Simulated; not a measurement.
# LaSe (rocksalt): zero-pressure volume and bulk modulus with PBE + D4

An exercise on one series of results from a longer session: the logs are not shown, and one member is left open.

Program: an electronic-structure code. Level of theory: DFT PBE + D4, scalar-relativistic, plane waves, PAW. These are calculated values, not measurements.

3 further runs of the same task are left out: 2 for a known fault of the program, 1 that didn't finish.

## The starting structure

It takes space group Fm-3m (No. 225, cubic). Conventional cell: a = 6.048 Å, b = 6.048 Å, c = 6.048 Å, α = 90.00°, β = 90.00°, γ = 90.00°. La (site symmetry m-3m) has 6 Se at 3.02 Å as nearest neighbours. Se (site symmetry m-3m) is surrounded by 6 La at 3.02 Å.

As a file:

```
La Se
1.0
     0.00000    3.02400    3.02400
     3.02400    0.00000    3.02400
     3.02400    3.02400    0.00000
La Se
1 1
Cartesian
  3.0240 3.0240 3.0240
  0.0000 0.0000 0.0000
```

An earlier run on this cell at PBE gave 2.03 GPa at 27.653 Å³/atom (6×6×6 mesh), metallic.

Set-up of the first run:

input.yaml

```yaml
crystal:
  lattice:
    - [0.0, 3.0240000793, 3.0240000793]
    - [3.0240000793, 0.0, 3.0240000793]
    - [3.0240000793, 3.0240000793, 0.0]
  atoms:
    - { symbol: La, position: [0.5, 0.5, 0.5] }
    - { symbol: Se, position: [0.0, 0.0, 0.0] }
basis:
  ecutwfc: 420
  ecutrho_ratio: 4
kpoints:
  mp_grid: { grid: [6, 6, 6] }
hamiltonian:
  xc: pbe
  dispersion: d4
scf:
  occupations: { method: gaussian, width: 0.05 }
output:
  forces: true
  stress: true
  eigenvalues: true
```

Launch:

```bash
$ dft run input.yaml --threads 4 --pin off --max-ram 6144MiB --backend cpu --events-out ev --progress --plain --runs-dir out
```

Steps of the session up to this table: At the given cell; Stepping to 27.543 Å³/atom; Volume × 0.98 of the new zero; Volume × 1.02 of the new zero; Volume × 0.96 of the new zero; Volume × 1.04 of the new zero.

One of the session's tables, all rows but one given; the rest of the session is left out.

```
volume (Å³/atom)  energy (meV/atom)  pressure (GPa)
          26.441              11.50            3.42
          26.992               2.87            1.65
          27.543               0.00            0.07
          28.093                  ?               ?
          28.644               9.13           -2.61
```

Q: Estimate the row for volume (Å³/atom) = 28.093 from the others.

Worked estimate for «energy (meV/atom)». A straight line through the neighbours (27.543, 0.00) and (28.644, 9.13) gives 0.00 + (9.13 − 0.00) × (28.093 − 27.543) / (28.644 − 27.543) = 4.56; a parabola fitted to 3 rows on both sides gives 2.08.

As computed: energy (meV/atom): 2.27; pressure (GPa): -1.35. In «energy (meV/atom)» the line misses by +2.29 and the parabola by -0.19.

volume (Å³/atom), energy (meV/atom) and a bar:
```
    26.44       11.5 ##############################
    26.99        2.9 ########
    27.54        0.0 
    28.09        2.3 ######
    28.64        9.1 ########################
```

Run times: 7 of the runs behind this (inputs of 2 atoms) took 0.36 to 0.41 s of wall time each (median 0.38 s), on 4 threads of Intel Xeon Platinum 8488C (Sapphire Rapids). For example: PBE single point, 0.36 s. The hosts were shared, and the program was a development build.
